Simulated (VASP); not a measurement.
# InP in VASP: one cell, several levels of theory, part 2 of 2

VASP 6.6.1, plane waves, PAW. Earlier steps stand in the parts before.

**3. Single point with r2SCAN**

File INCAR:

```
ENCUT = 520.000000
SIGMA = 0.010000
EDIFF = 1.00e-07
ALGO = Normal
METAGGA = R2SCAN
PREC = Accurate
IBRION = -1
ISIF = 2
ISMEAR = 0
NBANDS = 16
NELM = 120
NSW = 0
LASPH = .TRUE.
LCHARG = .FALSE.
LWAVE = .FALSE.
LREAL = .FALSE.
```

File KPOINTS:

```
KPOINTS created by Atomic Simulation Environment
0
Gamma
8 8 8
0 0 0
```

File KPOINTS_OPT:

```
special points
6
Reciprocal
0.0000000000 0.0000000000 0.0000000000 1
-0.5000000000 -0.5000000000 0.0000000000 1
-0.3750000000 -0.3750000000 0.2500000000 1
-0.3750000000 0.0000000000 0.3750000000 1
0.0000000000 0.0000000000 0.5000000000 1
-0.5000000000 -0.2500000000 0.2500000000 1
```

File POSCAR:

```
In P
 1.0000000000000000
     0.0667556006000000    2.9537876380000001    2.9537876380000001
     2.9537876380000001    0.0667556006000000    2.9537876380000001
     3.0205432386000002    3.0205432386000002    0.0000000000000000
 In  P
   1   1
Cartesian
  0.0000000000000000  0.0000000000000000  0.0220193341740513
  1.5102716193000001  1.5102716193000001  1.4548744848259485
```

Started as:

```bash
mpirun -np 1 vasp_std
```

Printed to the terminal (iteration lines stand in OSZICAR):

```text
POSCAR found type information on POSCAR InP
 POSCAR found :  2 types and       2 ions
 -----------------------------------------------------------------------------
|                                                                             |
|                                                                             |
|     You enforced a specific xc type in the INCAR file but a different       |
|     I HOPE YOU KNOW WHAT YOU ARE DOING!                                     |
|                                                                             |
 -----------------------------------------------------------------------------

 LDA part: xc-table for (None), standard interpolation
 POSCAR, INCAR and KPOINTS ok, starting setup
 FFT: planning ... GRIDC
 FFT: planning ... GRID_SOFT
 FFT: planning ... GRID
 WAVECAR not read
 entering main loop
 Start KPOINTS_OPT (optional k-point list driver)
k-point batch [1-6\6]
```

OSZICAR:

```text
N       E                     dE             d eps       ncg     rms          rms(c)
DAV:   1     0.887892523406E+02    0.88789E+02   -0.85810E+03  3064   0.127E+03
DAV:   2    -0.280231492840E+02   -0.11681E+03   -0.11160E+03  3424   0.306E+02
DAV:   3    -0.356752200523E+02   -0.76521E+01   -0.76159E+01  3928   0.771E+01
DAV:   4    -0.358818216608E+02   -0.20660E+00   -0.20654E+00  4088   0.134E+01
DAV:   5    -0.358919990043E+02   -0.10177E-01   -0.10177E-01  4488   0.249E+00    0.724E+00
DAV:   6    -0.322873440987E+02    0.36047E+01   -0.16443E+00  3872   0.281E+01    0.384E+00
DAV:   7    -0.322714067101E+02    0.15937E-01   -0.26804E-01  3960   0.391E+00    0.242E+00
DAV:   8    -0.322805345543E+02   -0.91278E-02   -0.16944E-02  4136   0.119E+00    0.107E+00
DAV:   9    -0.322820397096E+02   -0.15052E-02   -0.22678E-03  3648   0.383E-01    0.128E-01
DAV:  10    -0.322820572673E+02   -0.17558E-04   -0.34903E-04  4072   0.199E-01    0.149E-01
DAV:  11    -0.322820934518E+02   -0.36185E-04   -0.43889E-05  3912   0.661E-02    0.547E-02
DAV:  12    -0.322820864285E+02    0.70233E-05   -0.30603E-05  4024   0.725E-02    0.419E-02
DAV:  13    -0.322820860467E+02    0.38173E-06   -0.28857E-06  3768   0.111E-02    0.236E-02
DAV:  14    -0.322820861845E+02   -0.13774E-06   -0.87097E-08  2960   0.395E-03    0.156E-02
DAV:  15    -0.322820862978E+02   -0.11330E-06   -0.30612E-07  4008   0.951E-03    0.541E-03
DAV:  16    -0.322820862439E+02    0.53865E-07   -0.26913E-08  2008   0.170E-03
   1 F= -.32282086E+02 E0= -.32282086E+02  d E =-.488473E-64
       N       E                     dE             ncg
DAV:   1     0.334948097043E+04   -0.28984E+04      192
DAV:   2     0.263295123568E+04   -0.71653E+03      208
DAV:   3     0.258411211117E+04   -0.48839E+02      256
DAV:   4     0.258275085112E+04   -0.13613E+01      248
DAV:   5     0.258267251374E+04   -0.78337E-01      280
DAV:   6     0.258266995992E+04   -0.25538E-02      280
DAV:   7     0.258266989358E+04   -0.66340E-04      296
DAV:   8     0.258266989287E+04   -0.71620E-06      264
DAV:   9     0.258266989286E+04   -0.12404E-07      208
```

OUTCAR, selected sections:

```text
k-points           NKPTS =     95   k-points in BZ     NKDIM =     95   number of bands    NBANDS=     16

   NELECT =      18.0000    total number of electrons

   dimension x,y,z NGX =    32 NGY =   32 NGZ =   32
   dimension x,y,z NGXF=    64 NGYF=   64 NGZF=   64

  energy-cutoff  :      520.00
  volume of cell :       51.52
      direct lattice vectors                 reciprocal lattice vectors
     0.066755601  2.953787638  2.953787638    -0.173188241  0.173188241  0.169274187
     2.953787638  0.066755601  2.953787638     0.173188241 -0.173188241  0.169274187
     3.020543239  3.020543239  0.000000000     0.165533138  0.165533138 -0.169274187

 k-points in reciprocal lattice and weights: KPOINTS created by Atomic Simulation Env
   0.00000000  0.00000000  0.00000000       0.002
   0.12500000  0.00000000  0.00000000       0.008
   0.25000000  0.00000000  0.00000000       0.008
   0.37500000  0.00000000  0.00000000       0.008
   0.50000000  0.00000000  0.00000000       0.004
   0.12500000  0.12500000  0.00000000       0.004
   0.25000000  0.12500000  0.00000000       0.008
   0.37500000  0.12500000  0.00000000       0.008
[... 87 more k-points ...]

 E-fermi :   5.0324

 k-point     1 :       0.0000    0.0000    0.0000
  band No.  band energies     occupation
      1      -9.8562      2.00000
      2      -9.8547      2.00000
      3      -9.8503      2.00000
      4      -9.6880      2.00000
      5      -9.6871      2.00000
      6      -7.0758      2.00000
      7       4.6174      2.00000
      8       4.7424      2.00000
      9       4.9155      2.00000
     10       5.7527      0.00000
     11       8.9670      0.00000
     12       9.2495      0.00000
     13       9.4580      0.00000
     14      13.7790      0.00000
     15      14.6376      0.00000
     16      14.6659      0.00000

 k-point     2 :       0.1250    0.0000    0.0000
  band No.  band energies     occupation
      1      -9.8775      2.00000
      2      -9.8465      2.00000
      3      -9.8423      2.00000
      4      -9.6875      2.00000
      5      -9.6875      2.00000
      6      -6.8870      2.00000
      7       3.3733      2.00000
      8       4.4282      2.00000
      9       4.6091      2.00000
     10       6.5966      0.00000
     11       9.2750      0.00000
     12       9.4563      0.00000
     13       9.6209      0.00000
     14      13.9069      0.00000
     15      14.0012      0.00000
     16      14.6082      0.00000

 k-point     3 :       0.2500    0.0000    0.0000
  band No.  band energies     occupation
      1      -9.9264      2.00000
      2      -9.8287      2.00000
      3      -9.8251      2.00000
      4      -9.6864      2.00000
      5      -9.6837      2.00000
      6      -6.3615      2.00000
      7       1.4349      2.00000
      8       4.0516      2.00000
      9       4.2112      2.00000
     10       6.7022      0.00000
     11       9.7599      0.00000
     12       9.8996      0.00000
     13      10.5697      0.00000
     14      13.5764      0.00000
     15      13.8880      0.00000
     16      14.2676      0.00000

 k-point     4 :       0.3750    0.0000    0.0000
  band No.  band energies     occupation
      1      -9.9718      2.00000
      2      -9.8152      2.00000
      3      -9.8118      2.00000
      4      -9.6809      2.00000
      5      -9.6752      2.00000
      6      -5.6626      2.00000
      7      -0.2089      2.00000
      8       3.7457      2.00000
      9       3.8889      2.00000
     10       6.4617      0.00000
     11       9.8357      0.00000
     12       9.9123      0.00000
     13      11.8411      0.00000
     14      14.0778      0.00000
     15      14.5220      0.00000
     16      15.0439      0.00000

 k-point     5 :       0.5000    0.0000    0.0000
  band No.  band energies     occupation
      1      -9.9898      2.00000
      2      -9.8110      2.00000
      3      -9.8077      2.00000
      4      -9.6772      2.00000
      5      -9.6701      2.00000
      6      -5.2672      2.00000
      7      -0.9331      2.00000
      8       3.6330      2.00000
      9       3.7700      2.00000
     10       6.3562      0.00000
     11       9.7778      0.00000
     12       9.8399      0.00000
     13      12.2095      0.00000
     14      14.7858      0.00000
     15      15.7156      0.00000
     16      16.1461      0.00000

 k-point     6 :       0.1250    0.1250    0.0000
  band No.  band energies     occupation
      1      -9.8883      2.00000
      2      -9.8424      2.00000
      3      -9.8347      2.00000
      4      -9.6938      2.00000
      5      -9.6820      2.00000
      6      -6.8346      2.00000
      7       3.2476      2.00000
      8       4.0786      2.00000
      9       4.4369      2.00000
     10       7.1618      0.00000
     11       8.6135      0.00000
     12       9.7589      0.00000
     13      10.1457      0.00000
     14      12.9667      0.00000
     15      14.8181      0.00000
     16      15.0089      0.00000

 k-point     7 :       0.2500    0.1250    0.0000
  band No.  band energies     occupation
      1      -9.9260      2.00000
      2      -9.8290      2.00000
      3      -9.8167      2.00000
      4      -9.6974      2.00000
      5      -9.6776      2.00000
      6      -6.4299      2.00000
      7       1.8770      2.00000
      8       3.6449      2.00000
      9       3.9209      2.00000
     10       7.4959      0.00000
     11       8.9180      0.00000
     12      10.4306      0.00000
     13      10.5465      0.00000
     14      12.7219      0.00000
     15      14.5961      0.00000
     16      15.6817      0.00000

 k-point     8 :       0.3750    0.1250    0.0000
  band No.  band energies     occupation
      1      -9.9665      2.00000
      2      -9.8167      2.00000
      3      -9.8017      2.00000
      4      -9.6926      2.00000
      5      -9.6739      2.00000
      6      -5.7779      2.00000
      7       0.2893      2.00000
      8       3.3458      2.00000
      9       3.3745      2.00000
     10       7.3107      0.00000
     11       9.4735      0.00000
     12      10.5881      0.00000
     13      11.1808      0.00000
     14      13.8208      0.00000
     15      15.1489      0.00000
     16      15.2462      0.00000

 k-point     9 :       0.5000    0.1250    0.0000
  band No.  band energies     occupation
      1      -9.9909      2.00000
      2      -9.8098      2.00000
      3      -9.7966      2.00000
      4      -9.6810      2.00000
      5      -9.6750      2.00000
      6      -5.2115      2.00000
      7      -0.7630      2.00000
      8       2.9639      2.00000
      9       3.3631      2.00000
     10       7.1645      0.00000
     11       9.4355      0.00000
     12      10.3460      0.00000
     13      12.4231      0.00000
     14      14.5676      0.00000
     15      15.7741      0.00000
     16      16.0600      0.00000

 k-point    10 :      -0.3750    0.1250    0.0000
  band No.  band energies     occupation
      1      -9.9869      2.00000
      2      -9.8084      2.00000
      3      -9.8009      2.00000
      4      -9.6842      2.00000
      5      -9.6737      2.00000
      6      -5.3300      2.00000
      7      -0.5444      2.00000
      8       2.8700      2.00000
      9       3.6070      2.00000
     10       7.1824      0.00000
     11       9.5854      0.00000
     12      10.1392      0.00000
     13      11.9342      0.00000
     14      14.1698      0.00000
     15      14.8572      0.00000
     16      16.8398      0.00000

 k-point    11 :      -0.2500    0.1250    0.0000
  band No.  band energies     occupation
      1      -9.9557      2.00000
      2      -9.8147      2.00000
      3      -9.8136      2.00000
      4      -9.6930      2.00000
      5      -9.6756      2.00000
      6      -5.9775      2.00000
      7       0.7660      2.00000
      8       3.1137      2.00000
      9       4.0169      2.00000
     10       7.3174      0.00000
     11       9.7528      0.00000
     12       9.9150      0.00000
     13      10.6226      0.00000
     14      12.9189      0.00000
     15      15.0751      0.00000
     16      15.7510      0.00000

 k-point    12 :      -0.1250    0.1250    0.0000
  band No.  band energies     occupation
      1      -9.9117      2.00000
      2      -9.8331      2.00000
      3      -9.8280      2.00000
      4      -9.6930      2.00000
      5      -9.6815      2.00000
      6      -6.5770      2.00000
      7       2.3433      2.00000
      8       3.7635      2.00000
      9       4.3899      2.00000
     10       7.1464      0.00000
     11       9.1742      0.00000
     12       9.4429      0.00000
     13      10.4681      0.00000
     14      12.9345      0.00000
     15      14.2159      0.00000
     16      15.6503      0.00000

[... the tables of k-points 13 to 95 left out ...]

  Total       -0.0296146     -0.0296146     -0.0520449     -0.6723366      0.0000000      0.0000000
  in kB       -0.9210225     -0.9210225     -1.6186138    -20.9098733      0.0000000      0.0000000
  external PRESSURE =      -1.1535529 kB  Pullay stress =       0.0000000 kB

 POSITION                                       TOTAL-FORCE (eV/Angst)
 -----------------------------------------------------------------------------------
      3.02054      3.02054      0.02202         0.000000      0.000000     -0.003103
      1.51027      1.51027      1.45487        -0.000000     -0.000000      0.003103
 -----------------------------------------------------------------------------------
    total drift:                                0.000007      0.000007      0.000151

  FREE ENERGIE OF THE ION-ELECTRON SYSTEM (eV)
  ---------------------------------------------------
  free  energy   TOTEN  =       -32.2820862439 eV

  energy  without entropy=      -32.2820862439  energy(sigma->0) =      -32.28208624
```

Hardware: 1 MPI rank of Intel Xeon Platinum 8488C, shared host.

The levels at the points of KPOINTS_OPT are read from vasprun.xml.

Levels at the named points, in eV from the top of band v (v: the last filled band by count, c: the next):

| point | v−1 | v | c | c+1 |
| --- | --- | --- | --- | --- |
| Γ | -0.17 | 0.00 | 0.84 | 4.05 |
| X | -2.71 | -2.24 | 1.69 | 2.60 |
| U | -3.54 | -1.87 | 2.84 | 4.13 |
| K | -3.45 | -2.10 | 2.49 | 4.54 |
| L | -1.12 | -0.95 | 1.84 | 5.08 |
| W | -3.15 | -3.01 | 4.23 | 4.66 |

The r2SCAN gap is 0.84 eV, direct at Γ. Pressure: -0.12 GPa; the forces vanish within 0.01 eV/Å.

**4. What came out**

This closing draws on all 2 parts.

| level | gap (eV) | pressure (GPa) | unnamed code: gap (eV) | unnamed code: pressure (GPa) |
| --- | --- | --- | --- | --- |
| PBE | 0.41 | 1.62 | 0.41 | 1.67 |
| r2SCAN | 0.84 | -0.12 | 0.84 | -0.01 |

What this shows: The gap runs from 0.41 eV (PBE) to 0.84 eV (r2SCAN). Spin-orbit coupling is left out, though the cell holds In (Z = 49); in an element this heavy it can shift bands and gaps by tenths of an eV. At this one volume the pressure spans -0.1 GPa (r2SCAN) to 1.6 GPa (PBE): PBE wants the largest cell and r2SCAN the smallest. The two programs agree on the gap within 0.01 eV, far less than the spread between functionals. Datasets and cutoffs are each program's own.

Wall times with 2 atoms in the input: PBE single point, 67 s; r2SCAN single point, 4.1 min. They ran on one MPI rank of Intel Xeon Platinum 8488C. This isn't a like-for-like benchmark. The machines were shared with other jobs, which can slow a run.
